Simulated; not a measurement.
# The perfect (8,0) SiC nanotube, part 2 of 3

Aim: is the (8,0) SiC nanotube a metal or a semiconductor?

DFT PBE, plane waves, PAW; relaxation of a wire's period (the session's first sound run).

So far. Step 2 (Relaxing the period): The cell's length comes to 5.344 Å with spin left out.

## 3. Bands of the perfect wire

This step: DFT PBE, plane waves, PAW; bands of a perfect wire.

At the relaxed period the bands are computed along the axis; those that cross an energy going forward count the channels that a perfect wire would open there.

File input.yaml:

```yaml
crystal:
  lattice:
    - [14.695, 0.0, 0.0]
    - [0.0, 14.695, 0.0]
    - [0.0, 0.0, 5.3435440027]
  atoms:
    - { symbol: Si, position: [0.232447033, 0.5, 0.99964877] }
    - { symbol: Si, position: [0.310806063, 0.689193937, 0.999640471] }
    - { symbol: Si, position: [0.310806063, 0.310806063, 0.999640471] }
    - { symbol: Si, position: [0.5, 0.767552967, 0.99964877] }
    - { symbol: Si, position: [0.5, 0.232447033, 0.99964877] }
    - { symbol: Si, position: [0.689193937, 0.689193937, 0.999640471] }
    - { symbol: Si, position: [0.767552967, 0.5, 0.99964877] }
    - { symbol: C, position: [0.225303552, 0.5, 0.333683412] }
    - { symbol: C, position: [0.305774517, 0.694225483, 0.333684596] }
    - { symbol: C, position: [0.305774517, 0.305774517, 0.333684596] }
    - { symbol: C, position: [0.5, 0.774696448, 0.333683412] }
    - { symbol: C, position: [0.5, 0.225303552, 0.333683412] }
    - { symbol: C, position: [0.694225483, 0.694225483, 0.333684596] }
    - { symbol: C, position: [0.694225483, 0.305774517, 0.333684596] }
    - { symbol: C, position: [0.774696448, 0.5, 0.333683412] }
    - { symbol: Si, position: [0.25280624, 0.60238839, 0.499651498] }
    - { symbol: Si, position: [0.25280624, 0.39761161, 0.499651498] }
    - { symbol: Si, position: [0.39761161, 0.74719376, 0.499651498] }
    - { symbol: Si, position: [0.39761161, 0.25280624, 0.499651498] }
    - { symbol: Si, position: [0.60238839, 0.74719376, 0.499651498] }
    - { symbol: Si, position: [0.60238839, 0.25280624, 0.499651498] }
    - { symbol: Si, position: [0.74719376, 0.60238839, 0.499651498] }
    - { symbol: Si, position: [0.74719376, 0.39761161, 0.499651498] }
    - { symbol: C, position: [0.246213935, 0.605121108, 0.833686543] }
    - { symbol: C, position: [0.246213935, 0.394878892, 0.833686543] }
    - { symbol: C, position: [0.394878892, 0.753786065, 0.833686543] }
    - { symbol: C, position: [0.394878892, 0.246213935, 0.833686543] }
    - { symbol: C, position: [0.605121108, 0.753786065, 0.833686543] }
    - { symbol: C, position: [0.605121108, 0.246213935, 0.833686543] }
    - { symbol: C, position: [0.753786065, 0.605121108, 0.833686543] }
    - { symbol: C, position: [0.753786065, 0.394878892, 0.833686543] }
    - { symbol: Si, position: [0.689193937, 0.310806063, 0.999640471] }
kpoints:
  mp_grid: { grid: [1, 1, 15] }
  band_path: { path: ["Γ", Z], npoints: 90 }
scf:
  occupations: { method: fermi_dirac, width: 0.05 }
hamiltonian:
  xc: pbe
output:
  dos: { e_range: [-5, 4] }
  write_potential: true
  write_density: true
  volumetric_format: npy
```

On the command line:

```sh
$ dft run input.yaml --threads 4 --pin off --max-ram 16384MiB --backend cpu --events-out ev --progress --plain --runs-dir out
```

Numbers of over 12 decimals in the logs are rounded to 6 here.

Log:

```text
[...]
Crystal: 32 atoms, lattice volume = 1153.901 Å³
Basis set: ecut = 420 eV, 22509 PW (Γ)
Bands: 96, of which v1, the nominal top of the filled ones, is band 64 counted from 1 (63 counted from 0)
Symmetry: 8 space group operations
[...]
k-points: 8 of 15 (time reversal used)
[...]
SCF iter   1: F=—  HF=-14175.310504 eV  |F-HF|=—  |Δ(HF+E_count)|=         —  Δρ=2.04e-3  dr2=2.92e-2  ethr=1.77e-3  ⟨swp⟩=10.1  Hψ=4992  notcnv=0  defer=56
[...]
SCF iter   8: F=-14175.345657 eV  HF=-14175.345657 eV  |F-HF|=4.22e-10  |Δ(HF+E_count)|=   3.23e-8  Δρ=1.10e-6  dr2=2.13e-8  ethr=7.81e-11  ⟨swp⟩=17.2  Hψ=4296  notcnv=0
SCF 1 converged in 8 iterations: F = -14175.345657 eV  dr2 = 2.13e-8
[...]
NSCF: frozen V_eff on 91 k-points
WARN: The output density's exchange-correlation potential varies sharply where the density is thin. Do not read a vacuum level from v_tot or v_xc, or from such a field of the output density. On a cell that repeats whose density bears no net charge and no dipole along the vacuum's axis use v_es (v_loc + v_h of the components); under efield.dipole_correction with no amplitude use v_es + v_field, which holds any externa [...]
SCF converged after 8 iterations
Free energy (F): -14175.345657 eV
[...]
Internal energy: -14175.345656 eV  (E = F + TS)
E sigma→0 (E₀):  -14175.345656 eV
Entropy (-TS):   -0.000001 eV (-0.000 meV/atom)
Fermi energy:    -0.142072 eV
[...]
--- Band table (eV; the first three rows and the last of 8) ---
  k-point 0: bands = [... 60 lower, -1.0711, -1.0680, -0.8482, -0.8482, 0.5034, 1.0153, 1.0153, 1.6434, ... 28 higher]
  k-point 1: bands = [... 60 lower, -1.1380, -1.1348, -0.8757, -0.8757, 0.5800, 1.0980, 1.0980, 1.7082, ... 28 higher]
  k-point 2: bands = [... 60 lower, -1.3185, -1.3147, -0.9561, -0.9561, 0.7774, 1.3148, 1.3148, 1.8624, ... 28 higher]
  k-point 7: bands = [... 60 lower, -1.8241, -1.8241, -1.3954, -1.3870, 1.9188, 1.9718, 2.1896, 2.4206, ... 28 higher]
```

Elapsed: 4.7 min, on 4 threads of Arm Neoverse V1, shared host; peak memory 6.1 GiB.

In the SCF lines HF is the Harris–Foulkes energy and dr2 the Hartree energy of the density residual, in eV; the loop may stop once dr2 is under the threshold and the program's other checks hold. Hψ counts applications of the Hamiltonian.

Numbers from this step:

- band gap: 1.352 eV

Electronic bands along the path, in eV, zero at the Fermi level; v1 is the highest filled band, c1 the lowest empty one:

```csv
point,v4,v3,v2,v1,c1,c2,c3,c4
Γ,-0.93,-0.93,-0.71,-0.71,0.65,1.16,1.16,1.79
halfway,-1.34,-1.33,-1.06,-1.06,1.39,1.99,1.99,2.23
Z,-1.77,-1.77,-1.25,-1.24,2.05,2.10,2.46,2.46
```

The gap is 1.35 eV, with spin left out.

On this path the gap is direct, 1.35 eV, with the valence top at Γ and the conduction bottom at Γ.

## 4. At a strained period, period over the relaxed period 0.96, k-mesh 1×1×12

This step: DFT PBE, plane waves, PAW; relaxation at a fixed period.

The period is set to 0.96 times the relaxed one and the atoms relax within it: strain changes bond lengths and angles, which shifts the bands against each other. Against the first PBE run of this kind, the mesh along the wire has 12 points against 15.

The cell differs from the one that the last finished run ended in (c 5.344 → 5.130 Å).

Changes to input.yaml since step 3:

```diff
@@ -4,3 +4,3 @@
     - [0.0, 14.695, 0.0]
-    - [0.0, 0.0, 5.3435440027]
+    - [0.0, 0.0, 5.1298022426]
   atoms:
@@ -39,3 +39,3 @@
 kpoints:
-  mp_grid: { grid: [1, 1, 15] }
+  mp_grid: { grid: [1, 1, 12] }
   band_path: { path: ["Γ", Z], npoints: 90 }
@@ -45,6 +45,6 @@
   xc: pbe
+relax:
+  max_steps: 40
+  f_tol: 0.02
 output:
-  dos: { e_range: [-5, 4] }
-  write_potential: true
-  write_density: true
-  volumetric_format: npy
+  stress: true
```

Log:

```text
Warning: output.stress: scf.convergence.dr2_threshold = 1e-7 eV (the SCF's general default) is looser than the 3.2e-9 eV advised for a printed stress (1e-10 eV for each atom of the cell: 32). What an SCF threshold leaves in a stress goes as its square root, and in the free energy as the threshold itself, and one threshold admits the most on a small cell: [figures from the program's tests cut] Every solve of this run  [...]
[...]
Crystal: 32 atoms, lattice volume = 1107.745 Å³
Basis set: ecut = 420 eV, 21677 PW (Γ), exchange–correlation on 200×200×72 points (8 copies of the dense FFT grid, shifted against one another)
Bands: 96, of which v1, the nominal top of the filled ones, is band 64 counted from 1 (63 counted from 0)
Symmetry: 8 space group operations
[...]
k-points: 7 of 12 (time reversal used)
[...]
SCF iter   1: F=—  HF=-14173.908993 eV  |F-HF|=—  |Δ(HF+E_count)|=         —  Δρ=2.22e-3  dr2=3.54e-2  ethr=1.77e-3  ⟨swp⟩=12.0  Hψ=4505  notcnv=0  defer=57
[...]
SCF iter   6: F=-14173.947998 eV  HF=-14173.947999 eV  |F-HF|=2.03e-7  |Δ(HF+E_count)|=   5.40e-7  Δρ=4.95e-6  dr2=4.88e-7  ethr=4.56e-9  ⟨swp⟩=2.7  Hψ=2069  notcnv=0
SCF 1 converged in 6 iterations: F = -14173.947998 eV  dr2 = 4.88e-7
[...]
relax step   1: F+E_penalty+E_count = -14173.94799837 eV  Δ(F+E_penalty+E_count) = +0.000e0 eV  max|allowed force component| = 9.544e-1 eV/Å  Δτ_max = 0.0000 Å  (6 SCF iters, dr2 threshold 1.00e-5 eV, accepted)
[...]
SCF iter   5: F=-14174.203675 eV  HF=-14174.203692 eV  |F-HF|=1.68e-5  |Δ(HF+E_count)|=   3.63e-5  Δρ=4.58e-5  dr2=2.87e-5  ethr=4.45e-8  ⟨swp⟩=3.0  Hψ=2487  notcnv=0
SCF 2 converged in 5 iterations: F = -14174.203675 eV  dr2 = 2.87e-5
[...]
relax step   2: F+E_penalty+E_count = -14174.20367520 eV  Δ(F+E_penalty+E_count) = -2.557e-1 eV  max|allowed force component| = 5.751e-1 eV/Å  Δτ_max = 0.0348 Å  (5 SCF iters, dr2 threshold 5.69e-5 eV, accepted)
SCF iter   1: F=—  HF=-14174.377937 eV  |F-HF|=—  |Δ(HF+E_count)|=         —  Δρ=3.46e-3  dr2=2.02e-1  ethr=1.29e-3  ⟨swp⟩=4.1  Hψ=1560  notcnv=0  defer=166
[...]
SCF iter   6: F=-14174.318406 eV  HF=-14174.318406 eV  |F-HF|=4.43e-7  |Δ(HF+E_count)|=   2.65e-6  Δρ=7.69e-6  dr2=6.48e-7  ethr=1.61e-8  ⟨swp⟩=4.0  Hψ=2037  notcnv=0
SCF 3 converged in 6 iterations: F = -14174.318406 eV  dr2 = 6.48e-7
[...]
relax step   3: F+E_penalty+E_count = -14174.31840640 eV  Δ(F+E_penalty+E_count) = -1.147e-1 eV  max|allowed force component| = 3.825e-2 eV/Å  Δτ_max = 0.0293 Å  (6 SCF iters, dr2 threshold 2.07e-5 eV, accepted)
SCF iter   1: F=—  HF=-14174.320426 eV  |F-HF|=—  |Δ(HF+E_count)|=         —  Δρ=5.53e-4  dr2=5.45e-3  ethr=4.47e-5  ⟨swp⟩=2.7  Hψ=1270  notcnv=0  defer=166
[...]
SCF iter   6: F=-14174.319576 eV  HF=-14174.319576 eV  |F-HF|=1.47e-9  |Δ(HF+E_count)|=   6.61e-8  Δρ=1.20e-6  dr2=1.78e-8  ethr=7.81e-11  ⟨swp⟩=3.0  Hψ=2518  notcnv=0
SCF 4 converged in 6 iterations: F = -14174.319576 eV  dr2 = 1.78e-8
[...]
relax step   4: F+E_penalty+E_count = -14174.31957607 eV  Δ(F+E_penalty+E_count) = -1.170e-3 eV  max|allowed force component| = 9.206e-4 eV/Å  Δτ_max = 0.0046 Å  (6 SCF iters, accepted)
[...]
the band table was solved once a step of the walk had ended and its energy, with any forces and stress, was formed, with the checks that follow a solve (4754 applications of the Hamiltonian). They found nothing against the state; the energy, forces and stress were not computed again (output.eigenvalues in the input reference)
[...]
SCF converged after 6 iterations
Free energy (F): -14174.319576 eV
[...]
Internal energy: -14174.319576 eV  (E = F + TS)
E sigma→0 (E₀):  -14174.319576 eV
Entropy (-TS):   -0.000000 eV (-0.000 meV/atom)
Fermi energy:    0.001075 eV
[...]
--- Forces (eV/Å), atoms counted from 1 ---
  atom   1  Si    -0.00031118     0.00000000    -0.00075483
  atom   2  Si    -0.00091913     0.00091913    -0.00047797
  atom   3  Si    -0.00091913    -0.00091913    -0.00047797
  atom   4  Si    -0.00000000     0.00031118    -0.00075483
  atom   5  Si    -0.00000000    -0.00031118    -0.00075483
  atom   6  Si     0.00091913     0.00091913    -0.00047797
  atom   7  Si     0.00031118     0.00000000    -0.00075483
  atom   8  C      0.00042130     0.00000000     0.00065672
  atom   9  C      0.00030508    -0.00030508     0.00065416
  atom  10  C      0.00030508     0.00030508     0.00065416
  atom  11  C      0.00000000    -0.00042130     0.00065672
  atom  12  C      0.00000000     0.00042130     0.00065672
  atom  13  C     -0.00030508    -0.00030508     0.00065416
  atom  14  C     -0.00030508     0.00030508     0.00065416
  atom  15  C     -0.00042130     0.00000000     0.00065672
  atom  16  Si    -0.00092058    -0.00010906    -0.00060119
  atom  17  Si    -0.00092058     0.00010906    -0.00060119
  atom  18  Si     0.00010906     0.00092058    -0.00060119
  atom  19  Si     0.00010906    -0.00092058    -0.00060119
  atom  20  Si    -0.00010906     0.00092058    -0.00060119
  atom  21  Si    -0.00010906    -0.00092058    -0.00060119
  atom  22  Si     0.00092058    -0.00010906    -0.00060119
  atom  23  Si     0.00092058     0.00010906    -0.00060119
  atom  24  C      0.00023693    -0.00047708     0.00054269
  atom  25  C      0.00023693     0.00047708     0.00054269
  atom  26  C      0.00047708    -0.00023693     0.00054269
  atom  27  C      0.00047708     0.00023693     0.00054269
  atom  28  C     -0.00047708    -0.00023693     0.00054269
  atom  29  C     -0.00047708     0.00023693     0.00054269
  atom  30  C     -0.00023693    -0.00047708     0.00054269
  atom  31  C     -0.00023693     0.00047708     0.00054269
  atom  32  Si     0.00091913    -0.00091913    -0.00047797
  max |Σ_I F_I| component: 1.56e-4 eV/Å
--- Stress (GPa, compression-positive) ---
       -0.000587       0.000000       0.000000
        0.000000      -0.000587       0.000000
        0.000000       0.000000       7.141616
  P = ⅓ Tr σ = 2.3801 GPa (23.801 kbar)
--- Band table (eV; the first three rows and the last of 7) ---
  k-point 0: bands = [... 60 lower, -0.8613, -0.8574, -0.7703, -0.7703, 0.7115, 1.2816, 1.2816, 1.8821, ... 28 higher]
  k-point 1: bands = [... 60 lower, -0.9685, -0.9644, -0.8097, -0.8097, 0.8059, 1.3934, 1.3934, 1.9316, ... 28 higher]
  k-point 2: bands = [... 60 lower, -1.2458, -1.2411, -0.9259, -0.9259, 1.0347, 1.6647, 1.6647, 2.0678, ... 28 higher]
  k-point 6: bands = [... 60 lower, -1.8471, -1.8471, -1.3536, -1.3447, 2.0651, 2.1231, 2.3744, 2.3774, ... 28 higher]
--- Relaxed structure (4 steps of the walk, 4 accepted, 0 SCFs on fresh bases) ---
  F+E_penalty+E_count = -14174.31957607 eV   max|allowed force component| = 9.206e-4 eV/Å
  atoms:
    - { symbol: Si, position: [0.229160, 0.5, 0.996259] }
    - { symbol: Si, position: [0.308514, 0.691486, 0.996252] }
    - { symbol: Si, position: [0.308514, 0.308514, 0.996252] }
    - { symbol: Si, position: [0.5, 0.770840, 0.996259] }
    - { symbol: Si, position: [0.5, 0.229160, 0.996259] }
    - { symbol: Si, position: [0.691486, 0.691486, 0.996252] }
    - { symbol: Si, position: [0.770840, 0.5, 0.996259] }
    - { symbol: C, position: [0.220814, 0.5, 0.337075] }
    - { symbol: C, position: [0.302618, 0.697382, 0.337070] }
    - { symbol: C, position: [0.302618, 0.302618, 0.337070] }
    - { symbol: C, position: [0.5, 0.779186, 0.337075] }
    - { symbol: C, position: [0.5, 0.220814, 0.337075] }
    - { symbol: C, position: [0.697382, 0.697382, 0.337070] }
    - { symbol: C, position: [0.697382, 0.302618, 0.337070] }
    - { symbol: C, position: [0.779186, 0.5, 0.337075] }
    - { symbol: Si, position: [0.249790, 0.603636, 0.496262] }
    - { symbol: Si, position: [0.249790, 0.396364, 0.496262] }
    - { symbol: Si, position: [0.396364, 0.750210, 0.496262] }
    - { symbol: Si, position: [0.396364, 0.249790, 0.496262] }
    - { symbol: Si, position: [0.603636, 0.750210, 0.496262] }
    - { symbol: Si, position: [0.603636, 0.249790, 0.496262] }
    - { symbol: Si, position: [0.750210, 0.603636, 0.496262] }
    - { symbol: Si, position: [0.750210, 0.396364, 0.496262] }
    - { symbol: C, position: [0.242075, 0.606834, 0.837076] }
    - { symbol: C, position: [0.242075, 0.393166, 0.837076] }
    - { symbol: C, position: [0.393166, 0.757925, 0.837076] }
    - { symbol: C, position: [0.393166, 0.242075, 0.837076] }
    - { symbol: C, position: [0.606834, 0.757925, 0.837076] }
    - { symbol: C, position: [0.606834, 0.242075, 0.837076] }
    - { symbol: C, position: [0.757925, 0.606834, 0.837076] }
    - { symbol: C, position: [0.757925, 0.393166, 0.837076] }
    - { symbol: Si, position: [0.691486, 0.308514, 0.996252] }
```

Run time: 5.1 min. Hardware: 4 threads; peak memory 6 GiB; 20 min of CPU time.

The steps of the relaxation:

```
step  energy less that of the first step (eV)  largest force component (eV/Å)
   1                                   0.0000                          0.9544
   2                                  -0.2557                          0.5751
   3                                  -0.3704                          0.0383
   4                                  -0.3716                          0.0009
```

Forces are held to the 8 operations that the run works with; a distortion that breaks them can't arise in this run.

The atoms that moved most (Å):

```csv
atom,dx,dy,dz,length
C15,0.066,0.000,0.017,0.068
C11,0.000,0.066,0.017,0.068
C8,-0.066,0.000,0.017,0.068
C12,0.000,-0.066,0.017,0.068
C31,0.061,-0.025,0.017,0.068
C28,0.025,0.061,0.017,0.068
C27,-0.025,-0.061,0.017,0.068
C25,-0.061,-0.025,0.017,0.068
```

Final coordinates:

```cif
data_structure
_symmetry_space_group_name_H-M 'P 1'
_symmetry_Int_Tables_number 1
_cell_length_a 14.6950
_cell_length_b 14.6950
_cell_length_c 5.1298
_cell_angle_alpha 90.000
_cell_angle_beta 90.000
_cell_angle_gamma 90.000
_cell_volume 1107.75
loop_
_atom_site_label
_atom_site_type_symbol
_atom_site_fract_x
_atom_site_fract_y
_atom_site_fract_z
_atom_site_occupancy
Si1 Si 0.22916 0.50000 0.99626 1
Si2 Si 0.30851 0.69149 0.99625 1
Si3 Si 0.30851 0.30851 0.99625 1
Si4 Si 0.50000 0.77084 0.99626 1
Si5 Si 0.50000 0.22916 0.99626 1
Si6 Si 0.69149 0.69149 0.99625 1
Si7 Si 0.77084 0.50000 0.99626 1
C8 C 0.22081 0.50000 0.33708 1
C9 C 0.30262 0.69738 0.33707 1
C10 C 0.30262 0.30262 0.33707 1
C11 C 0.50000 0.77919 0.33708 1
C12 C 0.50000 0.22081 0.33708 1
C13 C 0.69738 0.69738 0.33707 1
C14 C 0.69738 0.30262 0.33707 1
C15 C 0.77919 0.50000 0.33708 1
Si16 Si 0.24979 0.60364 0.49626 1
Si17 Si 0.24979 0.39636 0.49626 1
Si18 Si 0.39636 0.75021 0.49626 1
Si19 Si 0.39636 0.24979 0.49626 1
Si20 Si 0.60364 0.75021 0.49626 1
Si21 Si 0.60364 0.24979 0.49626 1
Si22 Si 0.75021 0.60364 0.49626 1
Si23 Si 0.75021 0.39636 0.49626 1
C24 C 0.24208 0.60683 0.83708 1
C25 C 0.24208 0.39317 0.83708 1
C26 C 0.39317 0.75792 0.83708 1
C27 C 0.39317 0.24208 0.83708 1
C28 C 0.60683 0.75792 0.83708 1
C29 C 0.60683 0.24208 0.83708 1
C30 C 0.75792 0.60683 0.83708 1
C31 C 0.75792 0.39317 0.83708 1
Si32 Si 0.69149 0.30851 0.99625 1
```

Numbers from this step:

| Item | Value |
| --- | --- |
| band gap | 1.482 eV |

Electronic bands along the path, in eV, zero at the Fermi level; v1 is the highest filled band, c1 the lowest empty one:

```csv
point,v4,v3,v2,v1,c1,c2,c3,c4
Γ,-0.86,-0.86,-0.77,-0.77,0.71,1.28,1.28,1.88
halfway,-1.48,-1.46,-1.11,-1.11,1.33,2.00,2.00,2.26
Z,-1.85,-1.85,-1.35,-1.35,2.06,2.12,2.37,2.38
```

The gap is 1.48 eV, against 1.35 eV under PBE at the relaxed period.

## 5. Strain along the wire, period over the relaxed period 0.98, k-mesh 1×1×12

The period is set to 0.98 times the relaxed one and the atoms relax within it: strain changes bond lengths and angles, which shifts the bands against each other. Against the first PBE run of this kind, the mesh along the wire has 12 points against 15.

The cell differs from the one that the last finished run ended in (c 5.130 → 5.237 Å).

Changes to input.yaml since step 4:

```diff
@@ -4,3 +4,3 @@
     - [0.0, 14.695, 0.0]
-    - [0.0, 0.0, 5.1298022426]
+    - [0.0, 0.0, 5.2366731227]
   atoms:
```

Log:

```text
[...]
Crystal: 32 atoms, lattice volume = 1130.823 Å³
Basis set: ecut = 420 eV, 22037 PW (Γ), exchange–correlation on 200×200×72 points (8 copies of the dense FFT grid, shifted against one another)
Bands: 96, of which v1, the nominal top of the filled ones, is band 64 counted from 1 (63 counted from 0)
Symmetry: 8 space group operations
[...]
- { symbol: Si, position: [0.748516, 0.602936, 0.498097] }
    - { symbol: Si, position: [0.748516, 0.397064, 0.498097] }
[...]
- { symbol: C, position: [0.605902, 0.755666, 0.835241] }
    - { symbol: C, position: [0.605902, 0.244334, 0.835241] }
    - { symbol: C, position: [0.755666, 0.605902, 0.835241] }
    - { symbol: C, position: [0.755666, 0.394098, 0.835241] }
    - { symbol: Si, position: [0.690216, 0.309784, 0.998082] }
[key lines of the parts left out:]
SCF converged after 3 iterations
Free energy (F): -14175.089938 eV
Fermi energy:    -0.067971 eV
P = ⅓ Tr σ = 1.2096 GPa (12.096 kbar)
```

The job ended after 5 min (4 threads; peak memory 6.1 GiB; 20 min of CPU time).

Step by step:

```
step  energy less that of the first step (eV)  largest force component (eV/Å)
   1                                   0.0000                          0.3912
   2                                  -0.0533                          0.2364
   3                                  -0.0745                          0.0169
   4                                  -0.0745                          0.0169
```

The run keeps the 8 symmetry operations that it works with, so distortions that break them were not tested.

The atoms that moved most (Å):

```
atom      dx      dy     dz  length
 C27  -0.011  -0.028  0.008   0.031
 C25  -0.028  -0.011  0.008   0.031
 C29   0.011  -0.028  0.008   0.031
 C24  -0.028   0.011  0.008   0.031
 C31   0.028  -0.011  0.008   0.031
 C26  -0.011   0.028  0.008   0.031
 C30   0.028   0.011  0.008   0.031
 C28   0.011   0.028  0.008   0.031
```

The relaxed structure:

```xyz
32
Lattice="14.6950 0.0000 0.0000 0.0000 14.6950 0.0000 0.0000 0.0000 5.2367" Properties=species:S:1:pos:R:3
Si    3.3950    7.3475    5.2267
Si    4.5523   10.1427    5.2266
Si    4.5523    4.5523    5.2266
Si    7.3475   11.3000    5.2267
Si    7.3475    3.3950    5.2267
Si   10.1427   10.1427    5.2266
Si   11.3000    7.3475    5.2267
C     3.2809    7.3475    1.7555
C     4.4722   10.2228    1.7555
C     4.4722    4.4722    1.7555
C     7.3475   11.4141    1.7555
C     7.3475    3.2809    1.7555
C    10.2228   10.2228    1.7555
C    10.2228    4.4722    1.7555
C    11.4141    7.3475    1.7555
Si    3.6956    8.8601    2.6084
Si    3.6956    5.8349    2.6084
Si    5.8349   10.9994    2.6084
Si    5.8349    3.6956    2.6084
Si    8.8601   10.9994    2.6084
Si    8.8601    3.6956    2.6084
Si   10.9994    8.8601    2.6084
Si   10.9994    5.8349    2.6084
C     3.5905    8.9037    4.3739
C     3.5905    5.7913    4.3739
C     5.7913   11.1045    4.3739
C     5.7913    3.5905    4.3739
C     8.9037   11.1045    4.3739
C     8.9037    3.5905    4.3739
C    11.1045    8.9037    4.3739
C    11.1045    5.7913    4.3739
Si   10.1427    4.5523    5.2266
```

The gap is 1.43 eV, against 1.35 eV under PBE at the relaxed period.

(Part 2 of 3 ends here.)

[Logs are printed without paths, hosts, clocks, repeated set-up lines and the standing remarks that a program may print on its own settings, such as how far it seeks lower states.]

[Hosts, paths, dates, database ids (printed as entryN), source tags and the programs' standing remarks are cut or masked in the printed files.]
